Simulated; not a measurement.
Level of theory: DFT PBE, scalar-relativistic, plane waves, PAW. Settings: cutoff 420 eV, Γ-centred meshes spaced at most about 0.3 Å⁻¹, and about 0.25 Å⁻¹ or finer for metals (2π included), Gaussian smearing. No spin polarisation in the final relaxations.

Each of these unrelaxed guesses is relaxed in cell and atoms within its symmetry. A guess keeps its type if space group and coordination stay and the shape of the cell changes little (axis ratios within about 15 %, angles within 6°); the volume may change.

1. In3GaAs4

```
CELL_PARAMETERS angstrom
4.06902 0.00000 0.00000
0.00000 4.06902 0.00000
0.00000 0.00000 11.50894
ATOMIC_POSITIONS crystal
In 0.00000 0.00000 0.75000
In 0.00000 0.00000 0.25000
In 0.50000 0.50000 0.00000
Ga 0.50000 0.50000 0.50000
As 0.50000 0.00000 0.37500
As 0.00000 0.50000 0.12500
As 0.50000 0.00000 0.87500
As 0.00000 0.50000 0.62500
```

2. Te5As

```
CELL_PARAMETERS angstrom
3.76274 0.00000 0.00000
-1.88137 3.25863 0.00000
0.00000 0.00000 19.31382
ATOMIC_POSITIONS crystal
Te 0.66667 0.33333 0.81842
Te 0.33333 0.66667 0.65982
Te 0.66667 0.33333 0.50000
Te 0.33333 0.66667 0.34018
Te 0.66667 0.33333 0.18157
As 0.33333 0.66667 0.00000
```

**Question.** Which keep their type?

**Answer.** Guess 1 keeps its type.

| guess | kept | start group | end group | V start (Å³/atom) | V end | b/a and c/a, end over start | nearest neighbours start | nearest neighbours end |
| --- | --- | --- | --- | --- | --- | --- | --- | --- |
| 1 | yes | P-4m2 | P-4m2 | 23.8 | 28.1 | 1.00, 1.01 | As 4, Ga 4, In 4 | As 4, Ga 4, In 4 |
| 2 | no | P-6m2 | P-6m2 | 39.5 | 29.6 | 1.00, 0.63 | As 12, Te 12 | As 6, Te 6 |

Neighbours count within 15 % of an atom's shortest distance; end groups are read at 0.02 Å (0.05 Å in metals).

These runs have no spin–orbit coupling, which can matter for Te. In Te5As P-6m2 an odd number of electrons in the primitive cell allows no gap without spin; a larger cell or a magnetic state could open one. A magnetic state wasn't ruled out in cells without spin, among them Te5As P-6m2. Cells relaxed within their symmetry can be saddle points.

Timing: of two of the runs behind this (PBE cell relaxation; inputs of 6 to 8 atoms), the shorter took 2.8 min of wall time and the longer 8.4 min, on one thread of Arm Neoverse V1. Launch command: `dft run input.yaml --threads 1 --pin off --max-ram 2560MiB --backend cpu --events-out ev --progress --plain --runs-dir out`. The hosts were shared, so the times are rough. The program was a development build.
